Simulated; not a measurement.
Level of theory: DFT PBE, scalar-relativistic, plane waves, PAW. Settings: cutoff 420 eV, Γ-centred meshes spaced at most about 0.3 Å⁻¹, and about 0.25 Å⁻¹ or finer for metals (2π included), Gaussian smearing. No spin polarisation.

All energies are static (0 K, no zero-point motion).

**Question.** Order these relaxed structures of Ca2Ge2N by energy, lowest first, with the energy over the lowest of them.
A.

```
Ca Ge N
1.0
     4.45405    0.00000    0.00000
    -2.22703    3.85732    0.00000
     0.00000    0.00000    8.28914
Ca Ge N
2 2 1
Direct
  0.00000 0.00000 0.23950
  0.00000 0.00000 0.76050
  0.33333 0.66667 0.50000
  0.66667 0.33333 0.50000
  0.00000 0.00000 0.50000
```

B.

```
Ca Ge N
1.0
     3.79829    0.00000    0.00000
    -1.89915    3.28942    0.00000
     0.00000    0.00000    8.27326
Ca Ge N
2 2 1
Direct
  0.33333 0.66667 0.64609
  0.66667 0.33333 0.35391
  0.66667 0.33333 0.93193
  0.33333 0.66667 0.06807
  0.00000 0.00000 0.50000
```

**Answer.** B (0 meV/atom), A (739 meV/atom). Forms: B P-3m1; A P6/mmm. Counting Ge or N atoms around Ca (for each partner element, those within 1.25 times its shortest distance or 1.15 times the sum of covalent radii, where it is the nearest in units of that sum or under 1.3; a plus sign parts groups by distance over the sum of covalent radii): B has Ca 7; A has Ca 1+6. B and A both hold Ge–Ge nets. Both come from invented guesses.

A magnetic state wasn't ruled out in cells without spin, among them P-3m1, P6/mmm. Cells relaxed within their symmetry can be saddle points. Some structure types and database cells were kept out of the candidates from the start, so a known form may be missing.
